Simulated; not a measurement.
# Si(111) with CH3 on 75 % of the top atoms and H on the rest: bands and core levels, part 3 of 4

Wanted: the XPS lines and the band structure of Si(111) with CH3 on 75 % of the top atoms and H on the rest.

DFT, PBE, plane-wave PAW, scalar-relativistic; PAW set soft_1 (the session's first sound run).

So far, gap on the k-mesh (eV): step 2 (relaxation) 1.09.

### Step 3. Layer-resolved bands, DOS and potential (continued)

Maxima picked by a test of local sharpness, so broad peaks and shoulders can be missing; peaks within 0.45 eV of a curve's cut are left out. Valence peaks, by row, the first 40 of 63 rows:

| photon energy (eV) | binding energy (eV) | height (% of the maximum within 13 eV) | main shell | its share (%) |
| --- | --- | --- | --- | --- |
| 21.2 | 9.605 | 6.578 | Si 3s | 32.28 |
| 21.2 | 8.905 | 8.422 | C 2p | 33.23 |
| 21.2 | 8.155 | 8.22 | C 2p | 40.78 |
| 21.2 | 5.455 | 100 | C 2p | 68.88 |
| 21.2 | 3.555 | 41.34 | C 2p | 65.37 |
| 21.2 | 2.805 | 25.78 | C 2p | 52.02 |
| 21.2 | 2.305 | 14.78 | Si 3p | 44.71 |
| 21.2 | 1.705 | 16.05 | Si 3p | 44.78 |
| 21.2 | 1.255 | 12.85 | C 2p | 37.8 |
| 100 | 13.16 | 97.25 | C 2s | 87.03 |
| 100 | 10.46 | 23.78 | Si 3s | 67.05 |
| 100 | 9.555 | 38.74 | Si 3s | 66.66 |
| 100 | 8.955 | 42.05 | Si 3s | 63.86 |
| 100 | 8.205 | 29.97 | Si 3s | 58.52 |
| 100 | 7.255 | 33.97 | Si 3s | 44.03 |
| 100 | 5.455 | 100 | C 2p | 67.04 |
| 100 | 3.505 | 84.02 | Si 3p | 57.32 |
| 100 | 2.855 | 79.41 | Si 3p | 76.81 |
| 100 | 2.255 | 75.08 | Si 3p | 87.07 |
| 100 | 1.705 | 81.69 | Si 3p | 87.4 |
| 100 | 0.4051 | 20.73 | Si 3p | 96.71 |
| 900 | 13.16 | 56.23 | C 2s | 80.88 |
| 900 | 11.16 | 31.36 | Si 3s | 90.97 |
| 900 | 10.46 | 61.88 | Si 3s | 90.83 |
| 900 | 9.555 | 98.7 | Si 3s | 90.33 |
| 900 | 8.955 | 100 | Si 3s | 89.55 |
| 900 | 8.205 | 66.93 | Si 3s | 88.11 |
| 900 | 7.305 | 58.13 | Si 3s | 83.84 |
| 900 | 6.555 | 92.84 | Si 3s | 75.02 |
| 900 | 5.805 | 61.95 | Si 3s | 71.52 |
| 900 | 3.505 | 69.47 | Si 3p | 61.96 |
| 900 | 2.855 | 69.03 | Si 3p | 82.43 |
| 900 | 2.255 | 73.91 | Si 3p | 83.16 |
| 900 | 1.705 | 77.3 | Si 3p | 85.29 |
| 900 | 0.4051 | 18.71 | Si 3p | 97.16 |
| 1487 | 13.16 | 43.05 | C 2s | 76.97 |
| 1487 | 11.16 | 31.83 | Si 3s | 93.87 |
| 1487 | 10.46 | 62.56 | Si 3s | 93.85 |
| 1487 | 9.555 | 99.27 | Si 3s | 93.54 |
| 1487 | 8.955 | 100 | Si 3s | 93.02 |

The planar mean, electrostatic potential oscillates, so the rows of the table below give means over windows of 1 Å about each position, cut where the curve ends. Its maxima inside the range that stand out by 2 % of the span (Å: eV): 1.4: 4.66, 10.4: 2.12, 13.6: 2.12, 16.7: 2.04. Its minima: 8.9: -10.0, 11.9: -10.0, 15.2: -9.93, 17.7: -3.40.

From the valence-band maximum. The planar mean, electrostatic potential by z; means over each step:

| z (Å) | planar mean, electrostatic potential (eV) |
| --- | --- |
| 0 | 4.37 |
| 1 | 4.57 |
| 2 | 4.66 |
| 3 | 4.66 |
| 4 | 4.66 |
| 5 | 4.65 |
| 6 | 4.46 |
| 7 | 2.66 |
| 8 | -3.18 |
| 9 | -8.26 |
| 10 | -0.788 |
| 11 | -1.98 |
| 12 | -8.41 |
| 13 | -2.03 |
| 14 | -0.718 |
| 15 | -8.18 |
| 16 | -3.44 |
| 17 | 0.402 |
| 18 | -0.885 |
| 19 | 3.69 |
| 20 | 3.98 |
| 21 | 3.99 |
| 22 | 4.00 |
| 23 | 4.00 |
| 24 | 4.12 |

The intensity has structure finer than the step of the table below, so its rows give means over 1 eV, whole bins alone (the curve runs from -15.3 to 1.47 eV). Peaks (eV: height): C K -5.5: 99.9, -3.6: 35.3; C K, E along x -5.5: 135; C K, E along y -5.5: 135; C K, E along z -5.2: 35.9, -3.6: 95.8; Si K-beta -2.0: 100.0.

Shapes are the site's partial DOS without matrix elements, which overweights lines from ligand s bands. Table of intensity by emission energy less the core level's binding energy, zero at the valence-band maximum; means over each step; 7 of 9 lines; values in % of the unpolarised maximum:

| emission energy less the core level's binding energy (eV) | C K | C K, E along x | C K, E along y | C K, E along z | Si K-beta | Si K-beta, E along x | Si K-beta, E along y |
| --- | --- | --- | --- | --- | --- | --- | --- |
| -14 | 0.187 | 0.193 | 0.193 | 0.176 | 1.20 | 0.801 | 0.801 |
| -13 | 0.317 | 0.313 | 0.313 | 0.325 | 2.13 | 1.30 | 1.30 |
| -12 | 0.338 | 0.282 | 0.282 | 0.450 | 2.20 | 2.01 | 2.01 |
| -11 | 0.825 | 0.409 | 0.409 | 1.66 | 5.54 | 5.65 | 5.65 |
| -10 | 2.02 | 0.737 | 0.737 | 4.59 | 11.4 | 12.1 | 12.1 |
| -9 | 3.69 | 1.49 | 1.49 | 8.08 | 15.2 | 16.7 | 16.7 |
| -8 | 5.90 | 3.63 | 3.63 | 10.4 | 13.9 | 15.4 | 15.4 |
| -7 | 26.7 | 31.6 | 31.6 | 16.9 | 23.0 | 22.9 | 22.9 |
| -6 | 81.2 | 111 | 111 | 21.6 | 27.9 | 26.2 | 26.2 |
| -5 | 53.6 | 66.6 | 66.6 | 27.6 | 25.6 | 23.1 | 23.1 |
| -4 | 23.6 | 6.48 | 6.48 | 57.8 | 58.8 | 53.7 | 53.7 |
| -3 | 21.4 | 3.82 | 3.82 | 56.6 | 88.1 | 85.4 | 85.4 |
| -2 | 8.04 | 2.42 | 2.42 | 19.3 | 97.8 | 100 | 100 |
| -1 | 3.80 | 1.05 | 1.05 | 9.28 | 59.8 | 65.2 | 65.2 |
| 0 | 0.494 | 0.385 | 0.385 | 0.712 | 18.0 | 23.0 | 23.0 |

Sums over each group's atoms; left-over states aren't shared out by site. Site centres, by row:

| group | element | shell | occupied states | centre of occupied part (eV) | centre up to the window's top (eV) |
| --- | --- | --- | --- | --- | --- |
| adsorbate | C | 2s | 3.242 | -12.65 | -9.729 |
| adsorbate | C | 2p | 10.87 | -5.335 | -4.862 |
| adsorbate | H | 1s | 8.294 | -7.456 | -5.791 |
| layer 1 | Si | 3s | 4.637 | -8.18 | -5.439 |
| layer 1 | Si | 3p | 10.31 | -3.982 | -1.43 |
| layer 2 | Si | 3s | 4.841 | -7.839 | -5.107 |
| layer 2 | Si | 3p | 11.2 | -3.534 | -1.26 |
| layer 3 | Si | 3s | 4.829 | -7.888 | -5.041 |
| layer 3 | Si | 3p | 11.02 | -3.654 | -1.228 |
| middle | Si | 3s | 4.831 | -7.886 | -5.013 |
| middle | Si | 3p | 11.03 | -3.648 | -1.224 |
| other layers | Si | 3s | 9.522 | -8.021 | -5.227 |
| other layers | Si | 3p | 21.88 | -3.617 | -1.233 |
| other layers | H | 1s | 4.112 | -5.056 | -3.005 |

Window up to 4.6 eV. Shell moments, by row:

| element | shell | occupied states an atom | centre of occupied part (eV) | rms width of occupied part (eV) | centre up to the window's top (eV) | rms width up to the window's top (eV) |
| --- | --- | --- | --- | --- | --- | --- |
| C | 2s | 1.081 | -12.65 | 2.052 | -9.729 | 6.46 |
| C | 2p | 3.622 | -5.335 | 1.475 | -4.862 | 2.448 |
| H | 1s | 0.8862 | -6.66 | 3.418 | -4.795 | 5.013 |
| Si | 3s | 1.194 | -7.971 | 2.362 | -5.172 | 5.224 |
| Si | 3p | 2.727 | -3.672 | 2.536 | -1.266 | 3.936 |

The broadened DOS, unweighted empty DOS by E, zero at the valence-band maximum; read off at these points:

| E (eV) | broadened DOS, unweighted empty DOS (states/eV/cell) |
| --- | --- |
| -0.93 | 0 |
| -0.73 | 0 |
| -0.43 | 0 |
| -0.23 | 0 |
| -0.03 | 0 |
| 0.27 | 0.00203 |
| 0.47 | 0.0348 |
| 0.67 | 0.297 |
| 0.97 | 2.09 |
| 1.17 | 3.46 |
| 1.37 | 3.81 |
| 1.67 | 7.17 |
| 1.87 | 11.6 |
| 2.07 | 13.6 |
| 2.37 | 14.4 |
| 2.57 | 16.5 |
| 2.77 | 18.7 |
| 3.07 | 20.0 |
| 3.27 | 21.1 |
| 3.47 | 22.6 |
| 3.77 | 20.8 |
| 3.97 | 22.9 |

Recipe: projected DOS times atomic cross section and asymmetry factor (unpolarised light, 54.7° from the beam), occupied states only, Fermi edge at 300 K, a Lorentzian width of 0.05 eV growing by 0.03 eV per eV of binding energy, and a resolution of 0.2 eV. Each atom is damped by exp[−depth/(λ cos θ)], θ = 30° from the normal, λ from the universal curve. Curves are cut 10 eV under the photon energy, above any shell that the free atom's threshold puts out of reach, or at the lower edge of the window: 11.2 eV at 21.2 eV, 15.4 eV at 100 eV, 15.4 eV at 900 eV, 15.4 eV at 1486.7 eV and 15.4 eV at 5414.7 eV. Matrix elements of the solid and inelastic losses aren't modelled, nor non-dipole terms, which matter above 3 keV.

How the area divides among the shells (%):

| shell | 21.2 eV | 100 eV | 900 eV | 1486.7 eV | 5414.7 eV |
| --- | --- | --- | --- | --- | --- |
| C 2s | 0.3 | 15.1 | 7.4 | 6.1 | 3.7 |
| C 2p | 58.1 | 22.3 | 1.3 | 0.6 | 0.1 |
| H 1s | 27.9 | 4.4 | 0.3 | 0.2 | 0.1 |
| Si 3s | 3.7 | 18.6 | 57.4 | 67.5 | 86.2 |
| Si 3p | 10.1 | 39.6 | 33.6 | 25.5 | 9.9 |

Cross sections used, in Mb an electron:

| shell | 21.2 eV | 100 eV | 900 eV | 1486.7 eV | 5414.7 eV |
| --- | --- | --- | --- | --- | --- |
| C 2s | 0.58 | 0.18 | 0.0012 | 3.1e-4 | 6.8e-6 |
| C 2p | 2.7 | 0.079 | 6.3e-5 | 9.8e-6 | 5.9e-8 |
| H 1s | 1.9 | 0.019 | 1.6e-5 | 3.0e-6 | 3.7e-8 |
| Si 3s | 0.13 | 0.076 | 0.0016 | 5.3e-4 | 2.1e-5 |
| Si 3p | 0.15 | 0.070 | 4.1e-4 | 8.8e-5 | 1.1e-6 |

Regions along c: top from 15.2 to 21.9 Å, middle from 9.7 to 15.2 Å, bottom from 3.0 to 9.6 Å.

The largest force component on a free atom is 0.012 eV/Å, so the atoms are at rest for these settings too.

### Step 4. Z+1 stand-in on atom 17

System of this step: Si23PH14C3. The cell holds 41 atoms: 14 H, 3 C, 23 Si and 1 P. Cell: a = 7.679 Å, b = 7.679 Å, c = 24.694 Å, α = 90.0°, β = 90.0°, γ = 60.0°. It derives from Si. Regions: ad, 13 atoms (3 C and 10 H); L1, 4 atoms (3 Si and 1 P); L2, 4 atoms (4 Si); L3, 4 atoms (4 Si); mid, 4 atoms (4 Si); rest, 12 atoms (8 Si and 4 H). Vacuum lies along c.

An atom with a screened core hole acts much like the next element, so total energies with that element on different sites give core-level shifts.

File input.yaml:

```yaml
crystal:
  lattice:
    - [7.6791796437, 0.0, 0.0]
    - [3.8395898218, 6.6503646517, 0.0]
    - [0.0, 0.0, 24.6937769138]
  atoms:
    - { symbol: H, position: [0.1141332533, 0.0318142407, 0.7238073211] }
    - { symbol: H, position: [0.8520903539, 0.1174507507, 0.7236514653] }
    - { symbol: H, position: [0.0297953635, 0.8552074353, 0.7240904155] }
    - { symbol: H, position: [0.6152872935, 0.0295596701, 0.7240774373] }
    - { symbol: H, position: [0.3543006025, 0.1140828572, 0.7238317737] }
    - { symbol: H, position: [0.5305695183, 0.8520005901, 0.7236395259] }
    - { symbol: H, position: [0.1175818465, 0.530517017, 0.7236315908] }
    - { symbol: H, position: [0.8553257243, 0.615127981, 0.7240984988] }
    - { symbol: H, position: [0.0318774687, 0.3541649266, 0.7238198676] }
    - { symbol: C, position: [-0.0014197559, 0.0012235091, 0.708073358] }
    - { symbol: C, position: [0.5003770892, -0.0015170271, 0.7080734003] }
    - { symbol: C, position: [0.0013078119, 0.5002878147, 0.7080738252] }
    - { symbol: H, position: [0.5000295613, 0.500002211, 0.689187189] }
    - { symbol: Si, position: [-0.0010391549, 0.0003688914, 0.6306447665] }
    - { symbol: Si, position: [0.5007441912, -0.001069661, 0.6306442397] }
    - { symbol: Si, position: [0.0003961822, 0.5007195167, 0.6306450468] }
    - { symbol: P, position: [0.5000262934, 0.5000054801, 0.6279599636] }
    - { symbol: Si, position: [0.835542329, 0.3330104556, 0.5978530231] }
    - { symbol: Si, position: [0.3330306974, 0.3314863782, 0.59784953] }
    - { symbol: Si, position: [0.8333635342, 0.8333404793, 0.5978063115] }
    - { symbol: Si, position: [0.3315144433, 0.835519493, 0.5978499296] }
    - { symbol: Si, position: [0.8336529577, 0.3333858335, 0.5022454711] }
    - { symbol: Si, position: [0.3334060447, 0.3329759869, 0.5022425748] }
    - { symbol: Si, position: [0.8333544925, 0.8333308115, 0.5022392906] }
    - { symbol: Si, position: [0.3329985511, 0.8336344106, 0.5022431783] }
    - { symbol: Si, position: [0.1666820178, 0.1666659779, 0.4698380322] }
    - { symbol: Si, position: [0.6668205046, 0.1666835686, 0.4699608772] }
    - { symbol: Si, position: [0.1667044432, 0.6665110462, 0.4699606242] }
    - { symbol: Si, position: [0.6665306541, 0.6667999826, 0.4699608472] }
    - { symbol: Si, position: [0.166666667, 0.166666667, 0.374335324] }
    - { symbol: Si, position: [0.666666667, 0.166666667, 0.374335324] }
    - { symbol: Si, position: [0.166666667, 0.666666667, 0.374335324] }
    - { symbol: Si, position: [0.666666667, 0.666666667, 0.374335324] }
    - { symbol: Si, position: [0.0, 0.0, 0.342596438] }
    - { symbol: Si, position: [0.5, 0.0, 0.342596438] }
    - { symbol: Si, position: [0.0, 0.5, 0.342596438] }
    - { symbol: Si, position: [0.5, 0.5, 0.342596438] }
    - { symbol: H, position: [0.0, 0.0, 0.28347223] }
    - { symbol: H, position: [0.5, 0.0, 0.28347223] }
    - { symbol: H, position: [0.0, 0.5, 0.28347223] }
    - { symbol: H, position: [0.5, 0.5, 0.28347223] }
kpoints:
  mp_grid: { grid: [3, 3, 1] }
scf:
  occupations: { method: fermi_dirac, width: 0.02 }
  n_extra_bands: 30
hamiltonian:
  xc: pbe
  pseudopotentials: { kind: paw, paw: { folder: soft_1 } }
output:
  forces: true
  write_potential: true
  volumetric_format: []
efield:
  axis: 3
  dipole_correction: true
```

Run with:

```bash
$ dft run input.yaml --threads 4 --pin off --max-ram 11264MiB --backend cpu --events-out ev --progress --plain --runs-dir out
```

Numbers of over 12 decimals in the logs are rounded to 6 here.

The log of the run:

```text
[...]
Crystal: 41 atoms, lattice volume = 1261.095 Å³
Basis set: ecut = 420 eV, 24641 PW (Γ), exchange–correlation on 108×108×360 points (8 copies of the dense FFT grid, shifted against one another)
Bands: 92, of which v1, the nominal top of the filled ones, is band 62 counted from 1 (61 counted from 0)
Symmetry: 1 space group operations
[...]
k-points: 5 of 9 (time reversal used)
[...]
SCF iter   1: F=—  HF=-16367.547774 eV  |F-HF|=—  |Δ(HF+E_count)|=         —  Δρ=5.18e-2  dr2=3.99e1  ethr=3.10e-3  p=-0.000 e·Å  D=-7.89e-8 V/Å  ΔV_dip=0.00 eV  dr2_dipole=2.96e-1  V_vac-E_F(+/−)=5.51/5.51 eV  ⟨swp⟩=8.8  Hψ=2790  notcnv=0  defer=41
[...]
SCF iter  15: F=-16355.366176 eV  HF=-16355.366176 eV  |F-HF|=3.20e-8  |Δ(HF+E_count)|=   4.94e-8  Δρ=1.02e-6  dr2=7.05e-8  ethr=8.13e-11  p=0.291 e·Å  D=4.18e-2 V/Å  ΔV_dip=-1.03 eV  dr2_dipole=7.24e-9  V_vac-E_F(+/−)=2.66/3.70 eV  ⟨swp⟩=30.2  Hψ=6004  notcnv=0
SCF 1 converged in 15 iterations: F = -16355.366176 eV  dr2 = 7.05e-8
[...]
SCF converged after 15 iterations
Free energy (F): -16355.366176 eV
[...]
Internal energy: -16355.342110 eV  (E = F + TS)
E sigma→0 (E₀):  -16355.354143 eV
Entropy (-TS):   -0.024066 eV (-0.587 meV/atom)
Fermi energy:    1.214955 eV
Dipole field:    D = 0.041758 V/Å  (p = 0.291020 e·Å, saw-weighted, corrected)
Work function:   Φ+ = 2.6638 eV   Φ− = 3.6950 eV
[...]
--- Forces (eV/Å), atoms counted from 1 ---
  atom   1  H      0.00138897     0.01050845     0.01870914
  atom   2  H     -0.00039878    -0.00816184     0.01855260
  atom   3  H     -0.02319918     0.00424604     0.00525392
  atom   4  H      0.00803589    -0.02199403     0.00527758
  atom   5  H     -0.00981666    -0.00412616     0.01860268
  atom   6  H      0.00721564     0.00387825     0.01870192
  atom   7  H     -0.00672982     0.00447702     0.01869558
  atom   8  H      0.01509634     0.01800327     0.00518534
  atom   9  H      0.00843779    -0.00620088     0.01868753
  atom  10  C      0.05915955     0.00608378     0.00435036
  atom  11  C     -0.03546906     0.04793791     0.00426650
  atom  12  C     -0.02467449    -0.05486380     0.00428218
  atom  13  H     -0.00005744     0.00005172    -1.35372280
  atom  14  Si    -0.13083625    -0.07502712    -0.02401282
  atom  15  Si     0.13067927    -0.07571545    -0.02384482
  atom  16  Si     0.00044195     0.15096319    -0.02391509
  atom  17  P      0.00023862    -0.00002944     0.47745895
  atom  18  Si     0.28017387    -0.16492518     0.14700217
  atom  19  Si    -0.28291318    -0.16032907     0.14683300
  atom  20  Si     0.00006542    -0.00005352     0.00379876
  atom  21  Si     0.00240058     0.32510732     0.14707198
  atom  22  Si    -0.13613583     0.07890368    -0.10202431
  atom  23  Si     0.13639571     0.07855145    -0.10186935
  atom  24  Si     0.00006700     0.00007871    -0.03319344
  atom  25  Si    -0.00012188    -0.15734708    -0.10193614
  atom  26  Si    -0.00002164     0.00004857     0.38763734
  atom  27  Si     0.00000727    -0.03188786     0.07954995
  atom  28  Si    -0.02767765     0.01590105     0.07954889
  atom  29  Si     0.02760429     0.01592589     0.07953912
  atom  30  Si     0.00008400     0.00001008    -0.17632123
  atom  31  Si     0.00281953     0.02485377    -0.08027626
  atom  32  Si     0.02041146    -0.01465650    -0.08033309
  atom  33  Si    -0.02262138    -0.01020694    -0.08027554
  atom  34  Si    -0.03129084    -0.01700511     0.89755249
  atom  35  Si     0.03030040    -0.01855649     0.89762985
  atom  36  Si     0.00082857     0.03555827     0.89758233
  atom  37  Si    -0.00006054     0.00000072     0.87410432
  atom  38  H      0.01294631     0.00653029    -0.76644673
  atom  39  H     -0.01208163     0.00791613    -0.76643751
  atom  40  H     -0.00073978    -0.01445028    -0.76644263
  atom  41  H      0.00004730    -0.00000265    -0.77497901
  max |Σ_I F_I| component: 1.56e-4 eV/Å
--- Band table (eV; the first three rows and the last of 5) ---
  k-point 0: bands = [... 58 lower, -0.3815, 0.1349, 0.1349, 0.7068, 1.2295, 1.2295, 1.3981, 1.7801, ... 26 higher]
  k-point 1: bands = [... 58 lower, -0.9795, -0.7881, -0.2589, 1.2170, 1.6305, 2.0120, 2.1093, 2.1239, ... 26 higher]
  k-point 2: bands = [... 58 lower, -0.9795, -0.7881, -0.2589, 1.2170, 1.6306, 2.0119, 2.1094, 2.1237, ... 26 higher]
  k-point 4: bands = [... 58 lower, -1.1123, -1.0896, -1.0478, 2.1383, 2.2440, 2.4709, 2.6739, 2.6842, ... 26 higher]
```

Elapsed: 79 s, on 4 threads of Intel Xeon at 2.50GHz (Skylake/Cascade Lake), shared host; peak memory 2.6 GiB; 4.6 min of CPU time.

This step gave:

```
free energy             : -16355.3662 eV
energy at zero smearing : -16355.3541 eV
smearing term TS        : 0.02407 eV
Fermi energy            : 1.215 eV
```

### Step 5. Z+1 stand-in on atom 18

System of this step: Si23PH14C3. The cell holds 41 atoms: 14 H, 3 C, 23 Si and 1 P. Its edges and angles: a = 7.679 Å, b = 7.679 Å, c = 24.694 Å, α = 90.0°, β = 90.0°, γ = 60.0°. It derives from Si. Regions: ad, 13 atoms (3 C and 10 H); L1, 4 atoms (4 Si); L2, 4 atoms (1 P and 3 Si); L3, 4 atoms (4 Si); mid, 4 atoms (4 Si); rest, 12 atoms (8 Si and 4 H). Vacuum lies along c.

The same swap on atom 18.

Changes to input.yaml since step 4:

```diff
@@ -22,4 +22,4 @@
     - { symbol: Si, position: [0.0003961822, 0.5007195167, 0.6306450468] }
-    - { symbol: P, position: [0.5000262934, 0.5000054801, 0.6279599636] }
-    - { symbol: Si, position: [0.835542329, 0.3330104556, 0.5978530231] }
+    - { symbol: Si, position: [0.5000262934, 0.5000054801, 0.6279599636] }
+    - { symbol: P, position: [0.835542329, 0.3330104556, 0.5978530231] }
     - { symbol: Si, position: [0.3330306974, 0.3314863782, 0.59784953] }
```

The log of the run:

```text
[...]
Crystal: 41 atoms, lattice volume = 1261.095 Å³
Basis set: ecut = 420 eV, 24641 PW (Γ), exchange–correlation on 108×108×360 points (8 copies of the dense FFT grid, shifted against one another)
Bands: 92, of which v1, the nominal top of the filled ones, is band 62 counted from 1 (61 counted from 0)
Symmetry: 1 space group operations
[...]
k-point 1: bands = [... 58 lower, -0.9834, -0.8112, -0.2611, 1.2274, 1.7297, 1.9659, 2.0776, 2.1472, ... 26 higher]
  k-point 2: bands = [... 58 lower, -0.9770, -0.8348, -0.2657, 1.2379, 1.7402, 1.9477, 2.1176, 2.1402, ... 26 higher]
  k-point 4: bands = [... 58 lower, -1.2206, -1.0812, -1.0372, 2.1560, 2.4148, 2.4345, 2.6204, 2.7002, ... 26 higher]
[key lines of the parts left out:]
SCF converged after 16 iterations
Free energy (F): -16355.605119 eV
Fermi energy:    1.218777 eV
Dipole field:    D = 0.038673 V/Å  (p = 0.269522 e·Å, saw-weighted, corrected)
Work function:   Φ+ = 2.6983 eV   Φ− = 3.6533 eV
```

Wall time 80 s (4 threads); peak memory 2.6 GiB.

Numbers from this step:

```
free energy             : -16355.6051 eV
energy at zero smearing : -16355.5939 eV
smearing term TS        : 0.02241 eV
Fermi energy            : 1.219 eV
```

### Step 6. Z+1 stand-in on atom 26

System of this step: Si23PH14C3. The cell holds 41 atoms: 14 H, 3 C, 23 Si and 1 P. Cell: a = 7.679 Å, b = 7.679 Å, c = 24.694 Å, α = 90.0°, β = 90.0°, γ = 60.0°. It derives from Si. Regions: ad, 13 atoms (3 C and 10 H); L1, 4 atoms (4 Si); L2, 4 atoms (4 Si); L3, 4 atoms (4 Si); mid, 4 atoms (1 P and 3 Si); rest, 12 atoms (8 Si and 4 H). Vacuum lies along c.

The same swap on atom 26.

Changes to input.yaml since step 5:

```diff
@@ -23,3 +23,3 @@
     - { symbol: Si, position: [0.5000262934, 0.5000054801, 0.6279599636] }
-    - { symbol: P, position: [0.835542329, 0.3330104556, 0.5978530231] }
+    - { symbol: Si, position: [0.835542329, 0.3330104556, 0.5978530231] }
     - { symbol: Si, position: [0.3330306974, 0.3314863782, 0.59784953] }
@@ -31,3 +31,3 @@
     - { symbol: Si, position: [0.3329985511, 0.8336344106, 0.5022431783] }
-    - { symbol: Si, position: [0.1666820178, 0.1666659779, 0.4698380322] }
+    - { symbol: P, position: [0.1666820178, 0.1666659779, 0.4698380322] }
     - { symbol: Si, position: [0.6668205046, 0.1666835686, 0.4699608772] }
```

The log of the run:

```text
[...]
Crystal: 41 atoms, lattice volume = 1261.095 Å³
Basis set: ecut = 420 eV, 24641 PW (Γ), exchange–correlation on 108×108×360 points (8 copies of the dense FFT grid, shifted against one another)
Bands: 92, of which v1, the nominal top of the filled ones, is band 62 counted from 1 (61 counted from 0)
Symmetry: 1 space group operations
[...]
k-point 1: bands = [... 58 lower, -1.0335, -0.8185, -0.3751, 1.1400, 1.7263, 1.9388, 2.0628, 2.0634, ... 26 higher]
  k-point 2: bands = [... 58 lower, -1.0335, -0.8185, -0.3751, 1.1400, 1.7263, 1.9388, 2.0628, 2.0633, ... 26 higher]
  k-point 4: bands = [... 58 lower, -1.2781, -1.1128, -1.1076, 2.1204, 2.1373, 2.4720, 2.5680, 2.6305, ... 26 higher]
[key lines of the parts left out:]
SCF converged after 16 iterations
Free energy (F): -16355.591547 eV
Fermi energy:    1.138754 eV
Dipole field:    D = 0.022836 V/Å  (p = 0.159146 e·Å, saw-weighted, corrected)
Work function:   Φ+ = 2.9941 eV   Φ− = 3.5580 eV
```

It took 77 s on 4 threads; peak memory 2.6 GiB; 4.8 min of CPU time.

Numbers from this step:

```yaml
free_energy: -16355.5915 eV
energy_at_zero_smearing: -16355.5796 eV
smearing_term_ts: 0.02387 eV
fermi_energy: 1.139 eV
```

[end of part 3 of 4]

[Logs are printed without paths, hosts, clocks, repeated set-up lines and the standing remarks that a program may print on its own settings, such as how far it seeks lower states.]

[Hosts, paths, dates, database ids (printed as entryN), source tags and the programs' standing remarks are cut or masked in the printed files.]

[Maps of the electrostatic potential energy from the program leave out the sawtooth potential of an applied field or a dipole correction, so their vacuum need not be flat; work functions include it.]
